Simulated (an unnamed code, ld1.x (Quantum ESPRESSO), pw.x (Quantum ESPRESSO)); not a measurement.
## From atom to crystal: ultrasoft potential for Fe

ld1.x (Quantum ESPRESSO) 7.5 input, shortened:

```
&input
   title='Fe', zed=26., rel=1, dft='PBE', iswitch=3,
   config='[Ar] 3d6 4s1.75 4p0'
 /
 &inputp
   pseudotype=3, tm=.true., lloc=-2, rcloc=2.10,
   nlcc=.true., new_core_ps=.true.,
   which_augfun='PSQ', rmatch_augfun_nc=.true.
 /
6
4S  1  0   1.75   0.00  2.10  2.75  0.0
4S  1  0   0.00  -0.15  2.10  2.75  0.0
3P  2  1   6.00   0.00  1.65  1.80  0.0
4P  3  1   0.00   0.00  1.65  1.80  0.0
3D  3  2   6.00   0.00  1.25  1.35  0.0
3D  3  2   0.00   2.30  1.25  1.35  0.0
 &test
   configts(1)='3p6 3d6 4s1.75 4p0'
 /
```

Atomic tests: cutoffs needed: 60 Ry and 100 Ry (the cutoffs (Ry, on a coarse ladder) from which the occupation-weighted sum of valence levels, in a spherical-Bessel basis at the reference potential, stays within 10 and 1 mRy of its value at 400 Ry); ghost test: no extra level below or beside the all-electron valence levels (s, p, d, f tested) (spherical-Bessel basis up to 400 Ry, 20 bohr box); configuration tests: test run stopped at test 4 of 7 (negative rho).

Crystal test: fcc Fe in pw.x 7.5, no spin, 16³ k-points, Fermi–Dirac smearing 0.01 Ry, cutoffs 120/900 Ry. The reference is all-electron LAPW (unnamed code) with the same functional, mesh and smearing; V0 and B0 come from Birch–Murnaghan fits to the pressures at five volumes. Errors are pseudo minus all-electron; Δ is the rms difference of the E(V) curves that follow from these fits, minima aligned, over ±6 % about the mean V0. Mesh and smearing are coarse, so the numbers serve the comparison and aren't converged zero-temperature values; the lattice is a test structure that the element need not adopt. Spin polarisation and strong correlation are left out, which matters for this element.

All-electron: a0 = 3.453 Å (V0 = 10.29 Å³/atom), B0 = 280.2 GPa.

How far does the potential miss the all-electron equation of state?

mean pressure error (GPa): +13.66; a0 (Å): 3.507; a0 error (%): +1.56; B0 error (%): -5.9; Δ (meV/atom): 29.0. The largest radius (2.75 bohr) exceeds half the bond length (2.31 bohr), so the spheres overlap, which is one possible source of error among others. This is a poor potential for the solid. Atomic configuration tests: test run stopped at test 4 of 7 (negative rho).

```tsv
V (Å³/atom)	P all-electron (GPa)	P pseudo (GPa)
9.765	16.73	32.44
10.022	8.01	22.63
10.279	0.43	14.11
10.536	-6.15	6.45
10.793	-11.87	-0.17
```

At the middle volume, how do free energy and pressure move when the wave cutoff is lowered (ecutrho held at 900 Ry)?

| cutoff (Ry) | shift of F (meV/atom) | shift of P (GPa) |
| --- | --- | --- |
| 54 | +240.5 | -20.10 |
| 72 | +85.8 | -1.42 |
| 96 | +6.9 | -1.11 |

The run at the middle volume (145 k-points, 8 iterations) took about 54 s on one core of a shared host (Neoverse-V1, 32 threads, 247 GiB, load 11).
